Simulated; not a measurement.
Below is a relaxed structure of CaAlPdC6N6. The cell was found from a structure generator's guess, not taken from experiment.

Theory: DFT PBE, scalar-relativistic, plane waves, PAW. Cutoff 420 eV, Γ-centred mesh, Gaussian smearing, collinear spin.

```
CELL_PARAMETERS angstrom
0.00000 5.48086 5.48086
5.48086 0.00000 5.48086
5.48086 5.48086 0.00000
ATOMIC_POSITIONS crystal
Ca 0.75000 0.75000 0.75000
Al 0.00000 0.00000 0.00000
Pd 0.50000 0.50000 0.50000
C 0.81069 0.18931 0.18931
C 0.81069 0.81069 0.18931
C 0.18931 0.81069 0.18931
C 0.18931 0.81069 0.81069
C 0.18931 0.18931 0.81069
C 0.81069 0.18931 0.81069
N 0.70413 0.29587 0.29587
N 0.70413 0.70413 0.29587
N 0.29587 0.70413 0.29587
N 0.29587 0.70413 0.70413
N 0.29587 0.29587 0.70413
N 0.70413 0.29587 0.70413
```

The zero of energy is the elements' standard structures at the same level (N₂ as a molecule); no fitted shifts are applied.

(1) Find its symmetry and describe it.

(2) How far does it lie from the elements in energy?

(3) Is it a metal?

(4) Which magnetic moments does it keep?

(5) From what recipe could a structure generator have reached it?

Answers

(1) F-43m (No. 216). Conventional cell: a = 10.962 Å. Ca is surrounded by 12 N at 3.91 Å and 12 C at 3.93 Å (long contacts); Al is surrounded by 6 C at 2.08 Å; around Pd lie 6 N at 2.24 Å; around C lie 1 N at 1.17 Å, 1 Al at 2.08 Å, 4 C at 2.93 Å, 1 Pd at 3.41 Å, 4 N at 3.85 Å, 2 Ca at 3.93 Å and 4 N at 4.08 Å; N is surrounded by 1 C at 1.17 Å, 1 Pd at 2.24 Å, 4 N at 3.16 Å, 1 Al at 3.24 Å, 4 C at 3.85 Å, 2 Ca at 3.91 Å and 4 C at 4.08 Å.

(2) +0.44 eV/atom. The separate elements lie lower, so it is unstable against them.

(3) Yes, bands cross the Fermi level on the 6×6×6 mesh.

(4) 0.14 μB per atom net, the space between the atoms included; by site: Ca 0.3; Pd 1.1 μB.

(5) One such recipe: cyanide-bridged rock-salt net of two metals, 1 guest cations a cell (F-43m, No. 216). Other recipes can lead to the same cell.

The last run used collinear spin, a 6×6×6 mesh for its 15-atom cell and Gaussian smearing of 0.10 eV. The reference form of C is held partly by dispersion forces, which this level lacks. Another magnetic order may lie lower. Symmetry constrained the relaxation, so the result can be a saddle point.

Wall times with 15 atoms in the input, where recorded: PBE single point, 33 s; PBE cell relaxation (2 runs), 5.5 to 5.6 min each. They ran on one thread of Arm Neoverse V2. Launch command: `dft run input.yaml --threads 1 --pin off --max-ram 2560MiB --backend cpu --events-out ev --progress --plain --runs-dir out`. This isn't a like-for-like benchmark. The hosts were shared, so the times are rough. The program was a development build.
